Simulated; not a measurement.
## Calculated with an electronic-structure code: Na2SO4, relaxation

The command:

```bash
dft run input.yaml --threads 2 --pin off --max-ram 3584MiB --backend cpu --events-out ev --progress --plain --runs-dir out
```

Input:

```yaml
crystal:
  lattice:
    - [-3.0142, 0.0, 5.022678]
    - [3.0142, 0.0, 5.022678]
    - [3.0142, 6.222131, 0.0]
  atoms:
    - { symbol: S, position: [0.125, 0.125, 0.25] }
    - { symbol: S, position: [0.875, 0.875, 0.75] }
    - { symbol: O, position: [0.3036, 0.1386, 0.1018] }
    - { symbol: O, position: [0.1386, 0.3036, 0.3982] }
    - { symbol: O, position: [0.2596, 0.7982, 0.3982] }
    - { symbol: O, position: [0.7982, 0.2596, 0.1018] }
    - { symbol: O, position: [0.6964, 0.8614, 0.8982] }
    - { symbol: O, position: [0.8614, 0.6964, 0.6018] }
    - { symbol: O, position: [0.7404, 0.2018, 0.6018] }
    - { symbol: O, position: [0.2018, 0.7404, 0.8982] }
    - { symbol: Na, position: [0.441, 0.441, 0.25] }
    - { symbol: Na, position: [0.809, 0.809, 0.25] }
    - { symbol: Na, position: [0.559, 0.559, 0.75] }
    - { symbol: Na, position: [0.191, 0.191, 0.75] }
  symmetry: { tolerance: 0.0003 }
kpoints:
  mp_grid: { grid: [4, 4, 4], shift: [0, 0, 0] }
magnetization:
  spin_polarized: false
scf:
  occupations: { method: fermi_dirac }
  lower_state_search: "off"
hamiltonian:
  pseudopotentials: { kind: paw }
  xc: pbesol
basis:
  ecutwfc: 420
  fft_grid_basis: typed
relax:
  max_steps: 60
  cell: { p_target: 0.0 }
  f_tol: 0.03
output:
  forces: true
  stress: true
  eigenvalues: true
  bader: true
  populations: true
  elf: true
  write_potential: true
  volumetric_format: npy
  dos:
    e_range: [-12, 8]
    de: 0.05
    projected: { site_lists: { Na: [Na], O: [O], S: [S] } }
  write_density: true
checkpoint:
  read: saved_state
```

Origin of the cell: a known structure type with other elements, at an estimated volume, so it need not be a known compound.

The smearing width isn't typed, so it takes its default of 0.1 eV.

The saved state is a converged single point of the same cell.

Output (shortened):

```
SCF iter   1: F=—  HF=-12162.780494 eV  Δρ=6.79e-4  dr2=2.23e-4
SCF iter   2: F=—  HF=-12162.782424 eV  Δρ=3.47e-4  dr2=5.08e-5
SCF iter   3: F=—  HF=-12162.783264 eV  Δρ=1.09e-4  dr2=1.42e-5
SCF iter   4: F=—  HF=-12162.783311 eV  Δρ=2.16e-5  dr2=6.91e-7
SCF iter   5: F=-12162.783314 eV  HF=-12162.783314 eV  Δρ=6.23e-6  dr2=6.88e-8
relax step   1: F+E_penalty+E_count = -12162.783314 eV  Δ(F+E_penalty+E_count) = +0.000e0 eV  max|allowed force component| = 2.769e0 eV/Å  Δτ_max = 0.0000 Å  P = -16.448 GPa  Ω = 188.398 Å³ […]
relax step   2: F+E_penalty+E_count = -12164.668291 eV  Δ(F+E_penalty+E_count) = -1.885e0 eV  max|allowed force component| = 1.938e0 eV/Å  Δτ_max = 0.0484 Å  P = -11.722 GPa  Ω = 184.969 Å³ […]
relax step   3: F+E_penalty+E_count = -12165.236486 eV  Δ(F+E_penalty+E_count) = -5.682e-1 eV  max|allowed force component| = 2.046e0 eV/Å  Δτ_max = 0.1191 Å  P = +11.106 GPa  Ω = 177.440 Å³ […]
relax step   4: F+E_penalty+E_count = -12165.904951 eV  Δ(F+E_penalty+E_count) = -6.685e-1 eV  max|allowed force component| = 2.337e-1 eV/Å  Δτ_max = 0.0608 Å  P = -0.398 GPa  Ω = 177.807 Å³ […]
relax step   5: F+E_penalty+E_count = -12165.932216 eV  Δ(F+E_penalty+E_count) = -2.727e-2 eV  max|allowed force component| = 2.122e-2 eV/Å  Δτ_max = 0.0286 Å  P = -0.056 GPa  Ω = 178.976 Å³ […]
relax step   6: F+E_penalty+E_count = -12165.932536 eV  Δ(F+E_penalty+E_count) = -3.205e-4 eV  max|allowed force component| = 8.353e-3 eV/Å  Δτ_max = 0.0061 Å  P = -0.051 GPa  Ω = 178.983 Å³ […]
relax step   7: F+E_penalty+E_count = -12165.933054 eV  Δ(F+E_penalty+E_count) = -5.180e-4 eV  max|allowed force component| = 2.022e-3 eV/Å  Δτ_max = 0.0009 Å  P = -0.025 GPa  Ω = 178.869 Å³ […]
relax step   8: F+E_penalty+E_count = -12165.908264 eV  Δ(F+E_penalty+E_count) = +2.479e-2 eV  max|allowed force component| = 3.525e-3 eV/Å  Δτ_max = 0.0000 Å  P = -0.311 GPa  Ω = 178.869 Å³  stress off target by 3.43e-1 GPa […]
relax step   9: F+E_penalty+E_count = -12165.915630 eV  Δ(F+E_penalty+E_count) = -7.365e-3 eV  max|allowed force component| = 8.811e-3 eV/Å  Δτ_max = 0.0063 Å  P = +0.214 GPa  Ω = 176.948 Å³ […]
relax step  10: F+E_penalty+E_count = -12165.913862 eV  Δ(F+E_penalty+E_count) = +1.767e-3 eV  max|allowed force component| = 1.910e-3 eV/Å  Δτ_max = 0.0023 Å  P = +0.003 GPa  Ω = 177.624 Å³ […]
relax step  11: F+E_penalty+E_count = -12165.909780 eV  Δ(F+E_penalty+E_count) = +4.083e-3 eV  max|allowed force component| = 1.907e-3 eV/Å  Δτ_max = 0.0000 Å  P = -0.021 GPa  Ω = 177.624 Å³  stress off target by 2.44e-2 GPa […]
SCF 11 converged in 6 iterations: F = -12165.909780 eV  dr2 = 3.72e-12
basis re-selected at this cell: Δ(F+E_penalty+E_count) = +4.083e-3 eV, ΔP = -0.024 GPa vs the last step (what re-selecting the basis moved, of the pressure what is left beyond the Pulay corre […]
SCF converged after 6 iterations
Free energy (F): -12165.909780 eV
Harris-Foulkes:  -12165.909780 eV  (|F-HF|=3.64e-12)
Internal energy: -12165.909780 eV  (E = F + TS)
E sigma→0 (E₀):  -12165.909780 eV
Fermi energy:    5.853466 eV
--- Per-component energies (eV) ---
  E_band       = -1051.579920
  E_kinetic    = 2134.985040
  E_local      = -8438.581982  (includes V_loc(G=0)·N_el)
  E_nonlocal   = 903.186922
  E_hartree    = 2968.044652
  E_xc         = -935.252087
  E_vxc        = -1130.165583  (∫ρ·V_xc dr)
  E_paw        = -3405.244526  (= ΣΔE_a)
  E_vpaw       = -457.113232  (= ΣTr[D̂ρ^β])
  E_aug_tail   = 0.019731  (compensation charges beyond the density's cutoff)
  E_ewald      = -5393.692506
  E_core_change = 0.624977  (= ΣΔE_core)
  E_smearing   = -0.000000  (= −TS)
  Σ components = -12165.909780   (vs F -12165.909780, Δ=0.00e0)
--- Forces (eV/Å), atoms counted from 1 ---
  atom   1  S      0.000000     0.000000     0.000000
  atom   2  S     -0.000000    -0.000000     0.000000
  atom   3  O     -0.001490    -0.000043    -0.000593
  atom   4  O      0.001490     0.000043    -0.000593
  atom   5  O     -0.001490     0.000043     0.000593
  atom   6  O      0.001490    -0.000043     0.000593
  atom   7  O      0.001490     0.000043     0.000593
  atom   8  O     -0.001490    -0.000043     0.000593
  atom   9  O      0.001490    -0.000043    -0.000593
  atom  10  O     -0.001490     0.000043    -0.000593
  atom  11  Na     0.000000     0.000000    -0.001907
  atom  12  Na    -0.000000     0.000000     0.001907
  atom  13  Na    -0.000000    -0.000000     0.001907
  atom  14  Na     0.000000    -0.000000    -0.001907
  max |Σ_I F_I| component: 5.20e-18 eV/Å
--- Stress (GPa, compression-positive) ---
       -0.024450      -0.000000       0.000000
       -0.000000      -0.014645       0.000000
        0.000000       0.000000      -0.023060
  P = ⅓ Tr σ = -0.0207 GPa (-0.207 kbar)
--- Relaxed structure (9 steps of the walk, 9 accepted, 2 SCFs on fresh bases) ---
  F+E_penalty+E_count = -12165.909780 eV   max|allowed force component| = 1.907e-3 eV/Å   (the final SCF, on the basis selected at the relaxed cell)
  cell:  # Å, volume = 177.6240 Å³
    - [-2.939999, 0.0, 4.902589]
    - [2.939999, 0.0, 4.902589]
    - [2.939999, 6.161679, 0.0]
  atoms:
    - { symbol: S, position: [0.125000, 0.125000, 0.250000] }
    - { symbol: S, position: [0.875000, 0.875, 0.750000] }
    - { symbol: O, position: [0.292899, 0.136781, 0.113284] }
    - { symbol: O, position: [0.136781, 0.292899, 0.386716] }
    - { symbol: O, position: [0.249935, 0.820385, 0.386716] }
    - { symbol: O, position: [0.820385, 0.249935, 0.113284] }
    - { symbol: O, position: [0.707101, 0.863219, 0.886716] }
    - { symbol: O, position: [0.863219, 0.707101, 0.613284] }
    - { symbol: O, position: [0.750065, 0.179615, 0.613284] }
    - { symbol: O, position: [0.179615, 0.750065, 0.886716] }
    - { symbol: Na, position: [0.439687, 0.439687, 0.250000] }
    - { symbol: Na, position: [0.810313, 0.810313, 0.250000] }
    - { symbol: Na, position: [0.560313, 0.560313, 0.750000] }
    - { symbol: Na, position: [0.189687, 0.189687, 0.750000] }
--- Löwdin populations: 14 sites ---
  site symbol       q [e]
     0      S      3.5580
     1      S      3.5580
     2      O      6.8402
     3      O      6.8402
     4      O      6.8402
     5      O      6.8402
     6      O      6.8402
     7      O      6.8402
     8      O      6.8402
     9      O      6.8402
    10     Na      8.2393
    11     Na      8.2393
    12     Na      8.2393
    13     Na      8.2393
  spilling = 0.012557 (of n_electrons = 96.000000)
--- Bader charges: 14 sites ---
  site symbol  charge [e]  shift [e]
     0      S      3.8490     0.0277
     1      S      3.8489     0.0277
     2      O     -1.4063     0.0072
     3      O     -1.4063     0.0072
     4      O     -1.4063     0.0072
     5      O     -1.4063     0.0072
     6      O     -1.4063     0.0072
     7      O     -1.4063     0.0072
     8      O     -1.4063     0.0072
     9      O     -1.4063     0.0072
    10     Na      0.8881     0.0005
    11     Na      0.8881     0.0005
    12     Na      0.8881     0.0005
    13     Na      0.8881     0.0005
  estimated error of the sums over rays = 2.3e-4 e
```

The starting structure.

Space group Fddd (No. 70); the run's cell has a = 5.858 Å, b = 5.858 Å, c = 6.914 Å, α = 77.04°, β = 102.96°, γ = 61.94°. Shortest distances: O–S 1.64 Å, Na–O 2.28 Å, O–O 2.64 Å, Na–S 3.17 Å, Na–Na 3.29 Å.

After:

Space group Fddd (No. 70); the run's cell has a = 5.717 Å, b = 5.717 Å, c = 6.827 Å, α = 77.20°, β = 102.80°, γ = 61.90°. Shortest distances: O–S 1.49 Å, Na–O 2.33 Å, O–O 2.41 Å, Na–S 3.09 Å, Na–Na 3.20 Å.

| Property | Result |
| --- | --- |
| Free energy lowered by | 223.3 meV/atom |
| Volume change | -5.72 % |
| Final pressure | -0.02 GPa |
| Relaxation steps listed | 11 |

Caveats: the relaxation held the start's symmetry, so the end may be a saddle point.

It ran for 2.3 min on 2 threads of Arm Neoverse V1 (shared host), peak memory 0.55 GiB, from a saved density.
